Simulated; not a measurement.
How settings move the G0W0 gap of ScAlN2 (ordering on rocksalt)

ScAlN2 as one 4-atom ordering (R-3m) on the rocksalt lattice, relaxed with r2SCAN; one-shot G0W0 without spin-orbit coupling. Spin-unpolarised throughout. Whether this structure exists isn't addressed.

```cif
data_structure
_symmetry_space_group_name_H-M 'R-3m:H'
_symmetry_Int_Tables_number 166
_cell_length_a 3.0369
_cell_length_b 3.0369
_cell_length_c 14.7462
_cell_angle_alpha 90.000
_cell_angle_beta 90.000
_cell_angle_gamma 120.000
_cell_volume 117.78
loop_
_atom_site_label
_atom_site_type_symbol
_atom_site_symmetry_multiplicity
_atom_site_Wyckoff_symbol
_atom_site_fract_x
_atom_site_fract_y
_atom_site_fract_z
_atom_site_occupancy
Sc1 Sc 3 a 0.00000 0.00000 0.00000 1
Al1 Al 3 b 0.66667 0.33333 0.83333 1
N1 N 6 c 0.33333 0.66667 0.90998 1
```

Gaps are read over the mesh points alone. G0W0 values are finite-basis, finite-mesh values.
```tsv
start	potentials	frequency model	mesh	empty bands	screening cutoff (eV)	Kohn-Sham gap (eV)	G0W0 gap (eV)	rough cost
PBE	PAW	contour deformation	6×6×6	63	80	0.76	1.76	7 core-minutes
PBE	PAW	contour deformation	6×6×6	147	140	0.76	1.91	17 core-minutes
PBE	PAW	contour deformation	6×6×6	271	210	0.76	2.02	50 core-minutes
HSE06	PAW	contour deformation	6×6×6	147	140	1.90	2.28	26 core-minutes
LDA	PAW	contour deformation	6×6×6	147	140	0.64	1.94	17 core-minutes
r2SCAN	PAW	contour deformation	6×6×6	147	140	1.17	2.04	23 core-minutes
PBE	PAW	Godby-Needs pole	6×6×6	147	140	0.76	1.82	16 core-minutes
```

The quasiparticle gap on this mesh is 2.02 eV (Γ to F), against 0.76 eV from PBE: +1.26 eV. Renormalisation factors Z lie between 0.69 and 0.79.

Raising bands and cutoff together moves the gap by +0.15 eV (80 to 140 eV), then +0.11 eV (140 to 210 eV); the last step is still large, so the basis limit isn't reached. Starting from HSE06 (1.90 eV against PBE's 0.76 eV) gives 2.28 eV, +0.37 eV from G0W0@PBE at the same screening cutoff. Starting from LDA (0.64 eV against PBE's 0.76 eV) gives 1.94 eV, +0.03 eV from G0W0@PBE at the same screening cutoff. Starting from r2SCAN (1.17 eV against PBE's 0.76 eV) gives 2.04 eV, +0.13 eV from G0W0@PBE at the same screening cutoff. The Godby-Needs plasmon pole differs from contour deformation by -0.09 eV. r2SCAN runs take a wave cutoff of 500 eV.

Hardware used for the timed runs behind this: 2 threads of Intel Xeon at 2.5 GHz (Skylake/Cascade Lake). The hosts were shared with other jobs. The program was a development build.
